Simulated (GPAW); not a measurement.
# CoP (Fm-3m) in GPAW: convergence with convergence criteria

Aim: find how far convergence criteria must go before the results for CoP settle, at RPBE. This setting moves, with any that are tied to it; all else stays.

Program: GPAW 26.7.0. These are calculated values, not measurements. Logs are shortened: lines on timing, memory, paths and dates and some standing lists are left out, and cuts for length are marked. The log counts tension as positive stress, the text compression.

### Step 1. Starting point

It takes space group Fm-3m (No. 225, cubic). Conventional cell: a = 4.622 Å, b = 4.622 Å, c = 4.622 Å, α = 90.00°, β = 90.00°, γ = 90.00°. Around Co (site symmetry m-3m) lie 6 P at 2.31 Å. Around P (site symmetry m-3m) lie 6 Co at 2.31 Å.

The cell was built by a generator and needn't be a form met in nature.

### Step 2. With convergence criteria density=0.001 energy=0.01 eigenstates=0.0001

File run.py:

```python
from ase.dft.bandgap import bandgap
from ase.io import read, write
from ase.units import GPa
from gpaw import GPAW, PW

atoms = read('POSCAR')
atoms.set_initial_magnetic_moments([2.0, 0.0])

calc = GPAW(mode=PW(600),
            xc='RPBE',
            kpts={'size': (8, 8, 8), 'gamma': True},
            occupations={'name': 'fermi-dirac', 'width': 0.05},
            nbands=17,
            convergence={'density': 0.001, 'energy': 0.01, 'eigenstates': 0.0001},
            maxiter=100,
            txt='gpaw.txt')
atoms.calc = calc
energy = atoms.get_potential_energy()
forces = atoms.get_forces()
stress = atoms.get_stress()
calc.write('gs.gpw')
write('result.traj', atoms)
print(f'Energy: {energy:.6f} eV')
print('Forces (eV/A):')
print(forces.round(4))
print('Stress (GPa):', (stress / GPa).round(3))
print('Moments:', calc.get_magnetic_moments().round(3))
print('Fermi level:', round(calc.get_fermi_level(), 4), 'eV')
print(f'Gap: {bandgap(calc)[0]:.4f} eV, direct: {bandgap(calc, direct=True)[0]:.4f} eV')
```

File POSCAR:

```
CoP
1.0
    0.0000000000      2.3107900000      2.3107900000
    2.3107900000      0.0000000000      2.3107900000
    2.3107900000      2.3107900000      0.0000000000
Co P
1 1
Direct
    0.5000000000      0.5000000000      0.5000000000
    0.0000000000      0.0000000000      0.0000000000
```

Potentials or basis: the program's PAW data sets (release 1.2.1) made for this functional, pw.

Started as:

```bash
$ OMP_NUM_THREADS=1 python run.py
```

Run time: 30 s. Hardware: 1 thread of Arm Neoverse N1, shared host; peak memory 0.15 GiB.

Results:

```
Free energy            : -12.7908 eV
Pressure               : 4.3 GPa
Band gap on the k mesh : none (metal or under the smearing width)
Net moment             : 0.00 μB per cell
```

### Step 3. With convergence criteria default

run.py, as its differences from that of step 2:

```diff
@@ -13,3 +13,2 @@
             nbands=17,
-            convergence={'density': 0.001, 'energy': 0.01, 'eigenstates': 0.0001},
             maxiter=100,
```

POSCAR is that of step 2.

Potentials or basis: the program's PAW data sets (release 1.2.1) made for this functional, pw.

Started as:

```bash
$ OMP_NUM_THREADS=1 python run.py
```

Run time: 37 s. Hardware: 1 thread of Arm Neoverse N1, shared host; peak memory 0.15 GiB.

It converged, with:

```
Free energy            : -12.7908 eV
Pressure               : 4.3 GPa
Band gap on the k mesh : none (metal or under the smearing width)
Net moment             : 0.00 μB per cell
```

### Step 4. With convergence criteria density=1e-05 energy=1e-05

run.py, as its differences from that of step 3:

```diff
@@ -13,2 +13,3 @@
             nbands=17,
+            convergence={'density': 1e-05, 'energy': 1e-05},
             maxiter=100,
```

POSCAR is that of step 3.

Started as:

```bash
$ OMP_NUM_THREADS=1 python run.py
```

Run time: 40 s. Hardware: 1 thread of Arm Neoverse N1, shared host; peak memory 0.15 GiB.

The run converged. Its results:

| Item | Value |
| --- | --- |
| Free energy | -12.7908 eV |
| Pressure | 4.3 GPa |
| Band gap on the k mesh | none (metal or under the smearing width) |
| Net moment | 0.00 μB per cell |

### Step 5. With convergence criteria density=1e-05 forces=0.0001

run.py, as its differences from that of step 4:

```diff
@@ -13,3 +13,3 @@
             nbands=17,
-            convergence={'density': 1e-05, 'energy': 1e-05},
+            convergence={'density': 1e-05, 'forces': 0.0001},
             maxiter=100,
```

POSCAR is that of step 4.

Started as:

```bash
$ OMP_NUM_THREADS=1 python run.py
```

Wall time 42 s (1 thread of Arm Neoverse N1, shared host); peak memory 0.15 GiB.

Results (log left out):

```yaml
Free_energy: -12.7908 eV
Pressure: 4.3 GPa
Band_gap_on_the_k_mesh: none (metal or under the smearing width)
Net_moment: 0.00 μB per cell
```

### Step 6. With convergence criteria density=1e-06 energy=1e-06 eigenstates=1e-10

run.py, as its differences from that of step 5:

```diff
@@ -13,3 +13,3 @@
             nbands=17,
-            convergence={'density': 1e-05, 'forces': 0.0001},
+            convergence={'density': 1e-06, 'energy': 1e-06, 'eigenstates': 1e-10},
             maxiter=100,
```

POSCAR is that of step 5.

Potentials or basis: the program's PAW data sets (release 1.2.1) made for this functional, pw.

Started as:

```bash
$ OMP_NUM_THREADS=1 python run.py
```

gpaw.txt:

```text
__  _  _
 | _ |_)|_||  |
 |__||  | ||/\| - 26.7.0

Input parameters:
  mode=PW(ecut=600.0),
  convergence={'density': 1e-06, 'energy': 1e-06, 'eigenstates': 1e-10},
  kpts=MonkhorstPack(size=(8, 8, 8), gamma=True),
  maxiter=100,
  nbands=17,
  occupations=Occupations(name='fermi-dirac', width=0.05),
  xc=XC(name='RPBE')

Diagonalizing LCAO Hamiltonian
Converting LCAO to pw mode

               Co

       P

Atoms  # Å, Bohr magnetons
|   | symbol |        x |        y |        z |    initial magnetic moments |
|---|--------|----------|----------|----------|-----------------------------|
| 0 |     Co | 2.310790 | 2.310790 | 2.310790 | ( 0.0000,  0.0000,  2.0000) |
| 1 |      P | 0.000000 | 0.000000 | 0.000000 | ( 0.0000,  0.0000,  0.0000) |

Unit cell  # Å
| periodic |        x |        y |        z |  lengths |    angles |
|----------|----------|----------|----------|----------|-----------|
|      yes | 0.000000 | 2.310790 | 2.310790 | 3.267951 | 60.000000 |
|      yes | 2.310790 | 0.000000 | 2.310790 | 3.267951 | 60.000000 |
|      yes | 2.310790 | 2.310790 | 0.000000 | 3.267951 | 60.000000 |

Number of symmetries: 48
Symmetry operations  # r_c * U_cc + t_c -> r_c
|    | kind |            matrix            |
|----|------|------------------------------|
|  0 |  σ   |  1, 0, 0,  1, 0,-1,  1,-1, 0 |
|  1 |  C2  |  1, 0, 0,  1,-1, 0,  1, 0,-1 |
|  2 |  E   |  1, 0, 0,  0, 1, 0,  0, 0, 1 |
|  3 |  σ   |  1, 0, 0,  0, 0, 1,  0, 1, 0 |
|  4 |  C4  |  1, 0,-1,  1, 0, 0,  1,-1, 0 |
|  5 |  S6  |  1, 0,-1,  1,-1, 0,  1, 0, 0 |
|  6 |  σ   |  1, 0,-1,  0, 1,-1,  0, 0,-1 |
|  7 |  C3  |  1, 0,-1,  0, 0,-1,  0, 1,-1 |
|  8 |  S6  |  1,-1, 0,  1, 0, 0,  1, 0,-1 |
|  9 |  C4  |  1,-1, 0,  1, 0,-1,  1, 0, 0 |
| 10 |  C3  |  1,-1, 0,  0,-1, 1,  0,-1, 0 |
| 11 |  σ   |  1,-1, 0,  0,-1, 0,  0,-1, 1 |
| 12 |  σ   |  0, 1, 0,  1, 0, 0,  0, 0, 1 |
| 13 |  C4  |  0, 1, 0,  0, 1,-1, -1, 1, 0 |
| 14 |  C3  |  0, 1, 0,  0, 0, 1,  1, 0, 0 |
| 15 |  S6  |  0, 1, 0, -1, 1, 0,  0, 1,-1 |
| 16 |  C2  |  0, 1,-1,  1, 0,-1,  0, 0,-1 |
| 17 |  σ   |  0, 1,-1,  0, 1, 0, -1, 1, 0 |
| 18 |  S4  |  0, 1,-1,  0, 0,-1,  1, 0,-1 |
| 19 |  C4  |  0, 1,-1, -1, 1, 0,  0, 1, 0 |
| 20 |  C3  |  0, 0, 1,  1, 0, 0,  0, 1, 0 |
| 21 |  σ   |  0, 0, 1,  0, 1, 0,  1, 0, 0 |
| 22 |  S6  |  0, 0, 1,  0,-1, 1, -1, 0, 1 |
| 23 |  C4  |  0, 0, 1, -1, 0, 1,  0,-1, 1 |
| 24 |  S4  |  0, 0,-1,  1, 0,-1,  0, 1,-1 |
| 25 |  C3  |  0, 0,-1,  0, 1,-1,  1, 0,-1 |
| 26 |  C2  |  0, 0,-1,  0,-1, 0, -1, 0, 0 |
| 27 |  S6  |  0, 0,-1, -1, 0, 0,  0,-1, 0 |
| 28 |  S4  |  0,-1, 1,  1,-1, 0,  0,-1, 0 |
| 29 |  C4  |  0,-1, 1,  0, 0, 1, -1, 0, 1 |
| 30 |  C2  |  0,-1, 1,  0,-1, 0,  1,-1, 0 |
| 31 |  σ   |  0,-1, 1, -1, 0, 1,  0, 0, 1 |
| 32 |  C3  |  0,-1, 0,  1,-1, 0,  0,-1, 1 |
| 33 |  S6  |  0,-1, 0,  0, 0,-1, -1, 0, 0 |
| 34 |  S4  |  0,-1, 0,  0,-1, 1,  1,-1, 0 |
| 35 |  C2  |  0,-1, 0, -1, 0, 0,  0, 0,-1 |
| 36 |  C2  | -1, 1, 0,  0, 1, 0,  0, 1,-1 |
| 37 |  S6  | -1, 1, 0,  0, 1,-1,  0, 1, 0 |
| 38 |  S4  | -1, 1, 0, -1, 0, 1, -1, 0, 0 |
| 39 |  C3  | -1, 1, 0, -1, 0, 0, -1, 0, 1 |
| 40 |  S6  | -1, 0, 1,  0, 0, 1,  0,-1, 1 |
| 41 |  C2  | -1, 0, 1,  0,-1, 1,  0, 0, 1 |
| 42 |  C3  | -1, 0, 1, -1, 1, 0, -1, 0, 0 |
| 43 |  S4  | -1, 0, 1, -1, 0, 0, -1, 1, 0 |
[... 104 lines left out ...]
  PPCG
  Converge bands: occupied
  niter=2

density mixing:
  MSR1-Mixer
  Pratt-step length: 0.05
  Maximum mixing coefficient: 0.75
  Old densities: 10
  SVD Regularization: 0.005
  Good broyden scale: 1.0
  Trust region scale: 1.0
  Backstep threshold: 4.0
  History deletion threshold: 6.0
  Fourier metric: weight=20.0, sigma=0.015

occupation numbers:
  Fermi-Dirac:
    width: 0.0500  # eV

poisson solver:
  ecut: 4800.0  # eV

xc functional:
  name: RPBE with 2 nearest neighbor stencil

convergence criteria:
- Maximum integral of absolute [dens]ity change: 1e-06 electrons / valence electron
- Maximum [total energy] change in last 3 cyles: 1e-06 eV / valence electron
- Maximum integral of absolute [eigenst]ate change: 1e-10 eV^2 / valence electron
maximum number of iterations: 100

SCF iterations
|iter     | |      energy | eigst |  dens |  magmom |
|---------|-|-------------|-------|-------|---------|
|iter:   1| |  -12.658624 | +0.45 |       |  +2.0029|
|iter:   2| |  -12.551367 | -1.73 | -0.84 |  +1.9517|
|iter:   3| |  -12.577259 | -2.66 | -0.93 |  +1.6388|
|iter:   4| |  -12.661669 | -2.88 | -1.15 |  +1.2133|
|iter:   5| |  -12.718717 | -2.97 | -1.47 |  +0.7755|
|iter:   6| |  -12.762683 | -2.99 | -1.60 |  +0.2942|
|iter:   7| |  -12.777196 | -3.10 | -1.67 |  -0.1853|
|iter:   8| |  -12.782442 | -3.75 | -1.77 |  -0.0625|
|iter:   9| |  -12.782984 | -4.51 | -2.40 |  +0.0148|
|iter:  10| |  -12.783022 | -5.80 | -2.90 |  +0.0141|
|iter:  11| |  -12.783052 | -6.05 | -3.34 |  +0.0004|
|iter:  12| |  -12.783053 | -7.64 | -3.85 |  -0.0006|
|iter:  13| |  -12.783055c| -7.40 | -4.19 |  -0.0004|
|iter:  14| |  -12.783055c| -8.71 | -4.67 |  -0.0001|
|iter:  15| |  -12.783055c| -9.31 | -4.98 |  +0.0000|
|iter:  16| |  -12.783055c|-10.49c| -5.50 |  +0.0000|
|iter:  17| |  -12.783055c|-10.51c| -6.03c|  -0.0000|

Converged in 17 steps
Energy contributions relative to reference atoms: (reference = -47214.596084)

Energy contributions:
  Kinetic:          19.206672
  Coulomb:         -15.389805
  Zero:             -0.081627
  External:          0.000000
  Xc:              -16.510583
  Entropy:          -0.015424
  Spinorbit:         0.000000
  ----------------------------
  Free energy:     -12.790767
  Extrapolated:    -12.783055

dipole moment: (-12.475585, -12.475585, -12.475585)  # |e|*Ang

Total magnetic moment: (0.000000, 0.000000, -0.000001)

Local magnetic moments
|        x |        y |         z |
|----------|----------|-----------|
| 0.000000 | 0.000000 | -0.000001 |  # Co   0
| 0.000000 | 0.000000 | -0.000000 |  # P    1

Fermi level: 10.323
Eigenvalues  # (at kpt = [0.000, 0.000, 0.000])
| band index |      eig [eV] | occ [0-1] |      eig [eV] | occ [0-1] |
|------------|---------------|-----------|---------------|-----------|
|          0 |        -3.881 |     1.000 |        -3.881 |     1.000 |
|          1 |         8.344 |     1.000 |         8.344 |     1.000 |
|          2 |         8.344 |     1.000 |         8.344 |     1.000 |
|          3 |         8.344 |     1.000 |         8.344 |     1.000 |
|          4 |         8.422 |     1.000 |         8.422 |     1.000 |
|          5 |         8.422 |     1.000 |         8.422 |     1.000 |
|          6 |        11.900 |     0.000 |        11.900 |     0.000 |
|          7 |        11.900 |     0.000 |        11.900 |     0.000 |
|          8 |        11.900 |     0.000 |        11.900 |     0.000 |
|          9 |        20.165 |     0.000 |        20.165 |     0.000 |
|         10 |        20.812 |     0.000 |        20.812 |     0.000 |
|         11 |        20.812 |     0.000 |        20.812 |     0.000 |
|         12 |        20.812 |     0.000 |        20.812 |     0.000 |
|         13 |        22.821 |     0.000 |        22.821 |     0.000 |
|        ... |               |           |               |           |
|         16 |        27.056 |     0.000 |        27.056 |     0.000 |

No gap
No difference between direct/indirect transitions

Forces  # eV/Ang
|       x |        y |        z |
|---------|----------|----------|
| 0.00000 |  0.00000 |  0.00000 |  # Co   0
| 0.00000 | -0.00000 | -0.00000 |  # P    1

Stress tensor  # eV/Ang^3
|         x |         y |         z |
|-----------|-----------|-----------|
| -0.026754 |  0.000000 |  0.000000 |
|  0.000000 | -0.026754 |  0.000000 |
|  0.000000 |  0.000000 | -0.026754 |

# Writing to gs.gpw (mode='')
```

Run time: 43 s. Hardware: 1 thread of Arm Neoverse N1, shared host; peak memory 0.15 GiB.

What came out:

```yaml
Free_energy: -12.7908 eV
Pressure: 4.3 GPa
Band_gap_on_the_k_mesh: none (metal or under the smearing width)
Net_moment: 0.00 μB per cell
```

### Step 7. Result

```csv
convergence criteria,"energy less the tightest run, at zero smearing (meV/atom)",SCF cycles,CPU time (s),peak memory (GiB)
density=0.001 energy=0.01 eigenstates=0.0001,0.00,11,30,0.15
default,0.00,14,37,0.15
density=1e-05 energy=1e-05,0.00,16,40,0.15
density=1e-05 forces=0.0001,0.00,17,42,0.15
density=1e-06 energy=1e-06 eigenstates=1e-10,0.00,17,43,0.15
```

Against the tightest run, the energy stays within 1 meV/atom from density=0.001 energy=0.01 eigenstates=0.0001 on. The tightest run that finished is the yardstick and may itself not be fully converged.

Caveats: the starting moments collapsed, and a magnetic state may lie lower.
